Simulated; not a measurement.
# SnTe (rocksalt type): a single-point run

Aim: a sound single-point run of SnTe (rocksalt type). The structure is shown as the input types it.

Computed with an electronic-structure code (DFT, LDA, PAW with the program's default frozen-core files, scalar-relativistic, unless a step's input says otherwise).

**1. The structure to begin with**

The structure is cubic, space group Fm-3m (No. 225). The conventional cell has a = 3.300 Å, b = 3.300 Å, c = 3.300 Å, α = 90.00°, β = 90.00°, γ = 90.00°. Sn (site symmetry m-3m) is surrounded by 6 Te at 1.65 Å. Te (site symmetry m-3m) has 6 Sn at 1.65 Å as nearest neighbours.

As a file:

```
CELL_PARAMETERS angstrom
0.00000 1.64979 1.64979
1.64979 0.00000 1.64979
1.64979 1.64979 0.00000
ATOMIC_POSITIONS crystal
Sn 0.00000 0.00000 0.00000
Te 0.50000 0.50000 0.50000
```

**2. Running it**

input.yaml

```yaml
crystal:
  lattice:
    - [0.0, 1.64979051, 1.64979051]
    - [1.64979051, 0.0, 1.64979051]
    - [1.64979051, 1.64979051, 0.0]
  atoms:
    - { symbol: Sn, position: [0.0, 0.0, 0.0] }
    - { symbol: Te, position: [0.5, 0.5, 0.5] }
kpoints:
  mp_grid: { grid: [13, 13, 13] }
  band_path:
    path:
      - [0.0, 0.0, 0.0]
      - [0.5, 0.0, 0.5]
      - [0.625, 0.25, 0.625]
      - [0.375, 0.375, 0.75]
      - [0.0, 0.0, 0.0]
      - [0.5, 0.5, 0.5]
      - [0.5, 0.25, 0.75]
      - [0.5, 0.0, 0.5]
    npoints: 8
scf:
  occupations: { method: fermi_dirac, width: 0.08 }
  max_iter: 80
hamiltonian:
  xc: lda
  pseudopotentials: { kind: paw }
output:
  forces: true
  stress: true
  eigenvalues: true
  populations: true
```

The run is started by

```sh
> dft run input.yaml --threads 1 --pin off --max-ram 2048MiB --backend cpu --events-out ev --progress --plain --runs-dir out
```

**Question.** How will this run end, and is anything wrong with its input?

The run converged and reported no error. It gives a pressure of 6132 GPa, which is large; a structure far from rest gives such values too, whatever the setting.

The structure is squeezed far below its natural size. The shortest distance in the input is 1.65 Å, between atoms 1 (Sn) and 2 (Te).

The cure: restore the intended size.

Of two timed runs behind this (inputs of 2 atoms), the shorter needed 4.1 s of wall time and the longer 5.8 s, on one thread of Arm Neoverse V2. The hosts were shared, and the program was a development build.
